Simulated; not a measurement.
Theory: DFT PBE, scalar-relativistic, plane waves, PAW. Settings: cutoff 420 eV, Γ-centred meshes spaced at most about 0.3 Å⁻¹, and about 0.25 Å⁻¹ or finer for metals (2π included), Gaussian smearing. No spin polarisation.

Each guess is relaxed in cell and atoms at zero pressure, on a coarse mesh first where it starts far from rest and then on a converged one. The steps can't lower the symmetry of the start, but it can rise. Energies are static (0 K, no zero-point motion).

Two unrelaxed guesses for Ge5F:

Guess 1.

```cif
data_structure
_symmetry_space_group_name_H-M 'F-43m'
_symmetry_Int_Tables_number 216
_cell_length_a 7.7886
_cell_length_b 7.7886
_cell_length_c 7.7886
_cell_angle_alpha 90.000
_cell_angle_beta 90.000
_cell_angle_gamma 90.000
_cell_volume 472.47
loop_
_atom_site_label
_atom_site_type_symbol
_atom_site_symmetry_multiplicity
_atom_site_Wyckoff_symbol
_atom_site_fract_x
_atom_site_fract_y
_atom_site_fract_z
_atom_site_occupancy
Ge1 Ge 4 d 0.25000 0.25000 0.75000 1
Ge2 Ge 16 e 0.62347 0.12347 0.87653 1
F1 F 4 a 0.00000 0.00000 0.00000 1
```

Guess 2.

```cif
data_structure
_symmetry_space_group_name_H-M 'P6/mmm'
_symmetry_Int_Tables_number 191
_cell_length_a 4.6959
_cell_length_b 4.6959
_cell_length_c 7.0005
_cell_angle_alpha 90.000
_cell_angle_beta 90.000
_cell_angle_gamma 120.000
_cell_volume 133.69
loop_
_atom_site_label
_atom_site_type_symbol
_atom_site_symmetry_multiplicity
_atom_site_Wyckoff_symbol
_atom_site_fract_x
_atom_site_fract_y
_atom_site_fract_z
_atom_site_occupancy
Ge1 Ge 4 h 0.33333 0.66667 0.33285 1
Ge2 Ge 1 b 0.00000 0.00000 0.50000 1
F1 F 1 a 0.00000 0.00000 0.00000 1
```

Task: Do they relax into the same structure? If not, which is lower?

Result: No. Guess 2 ends lower, by 195 meV/atom. Guess 1: F-43m at 19.7 Å³/atom → F-43m at 19.0 Å³/atom; Guess 2: P6/mmm at 22.3 Å³/atom → P6/mmm at 17.3 Å³/atom. Counting Ge atoms around F (those within 1.25 times the shortest such distance or 1.15 times the sum of covalent radii; the shortest distance is added where it is long for a bond), the end of guess 1 has F 16 from 3.2 Å and the end of guess 2 has F 14 from 2.8 Å. The end of guess 2 holds Ge–Ge nets (shortest 2.62 Å); in the end of guess 1 the shortest Ge–Ge distance is 2.71 Å, near bonding range too. End of guess 1. Conventional cell: a = 7.696 Å. Around Ge on a site of symmetry -43m lie 12 Ge at 3.19 Å and 4 F at 3.33 Å; Ge on a site of symmetry 3m has 6 Ge at 2.71–2.73 Å, 3 F at 3.19 Å and 3 Ge at 3.19 Å; F is surrounded by 16 Ge at 3.19–3.33 Å (long contacts). End of guess 2. Conventional cell: a = 4.662 Å, c = 5.524 Å. Ge on a site of symmetry 3m is surrounded by 4 Ge at 2.62–2.69 Å, 1 Ge at 2.90 Å, 3 F at 2.99 Å and 3 Ge at 3.06 Å; Ge on a site of symmetry 6/mmm is surrounded by 2 F at 2.76 Å and 12 Ge at 3.06 Å; F has 2 Ge at 2.76 Å and 12 Ge at 2.99 Å (long contacts).

Ends held by symmetry can be saddle points.
